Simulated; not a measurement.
**CdBr2: element swaps in one structure**

Program: an electronic-structure code. Level of theory: DFT PBE+D3(BJ), scalar-relativistic, plane waves, PAW. These are calculated values, not measurements.

### 1 Starting point

It takes space group R-3m (No. 166, trigonal). Conventional cell: a = 4.001 Å, b = 4.001 Å, c = 18.898 Å, α = 90.00°, β = 90.00°, γ = 120.00°. Around Cd (site symmetry -3m) lie 6 Br at 2.80 Å. Br (site symmetry 3m) has 3 Cd at 2.80 Å as nearest neighbours.

Coordinates:

```cif
data_structure
_symmetry_space_group_name_H-M 'R-3m:H'
_symmetry_Int_Tables_number 166
_cell_length_a 4.0007
_cell_length_b 4.0007
_cell_length_c 18.8981
_cell_angle_alpha 90.000
_cell_angle_beta 90.000
_cell_angle_gamma 120.000
_cell_volume 261.96
loop_
_atom_site_label
_atom_site_type_symbol
_atom_site_symmetry_multiplicity
_atom_site_Wyckoff_symbol
_atom_site_fract_x
_atom_site_fract_y
_atom_site_fract_z
_atom_site_occupancy
Cd1 Cd 3 a 0.00000 0.00000 0.00000 1
Br1 Br 6 c 0.33333 0.66667 0.91668 1
```

It is the result of an earlier relaxation at this level (volume 29.11 Å³/atom; gap on the mesh: 2.76 eV).

### 2 The substitution Cd → Ni

The start of NiBr2: fractional positions of relaxed CdBr2, cell scaled by 0.965 to suit the new radii. Atoms that may carry a moment start with parallel spins.

### 3 A first look on a coarse mesh (NiBr2)

File input.yaml:

```yaml
crystal:
  lattice:
    - [1.9303275172, 1.1144751116, 6.0788227928]
    - [-1.9303275172, 1.1144751116, 6.0788227928]
    - [0.0, -2.2289502233, 6.0788227928]
  atoms:
    - { symbol: Ni, position: [0.0, 0.0, 0.0], spin: 2.0 }
    - { symbol: Br, position: [0.2500180808, 0.2500180808, 0.2500180808] }
    - { symbol: Br, position: [0.7499819192, 0.7499819192, 0.7499819192] }
basis:
  ecutwfc: 420
kpoints:
  mp_grid: { grid: [6, 6, 6] }
hamiltonian:
  xc: pbe
  dispersion: d3bj
scf:
  occupations: { method: gaussian, width: 0.1 }
  lower_state_search: "off"
output:
  forces: true
  stress: true
  eigenvalues: true
  populations: true
magnetization:
  spin_polarized: true
```

**Question.** How long does this run take on 1 thread of an x86-64 CPU, shared host, and how much memory does it need?

About 7.7 s, with a peak of 0.41 GiB.
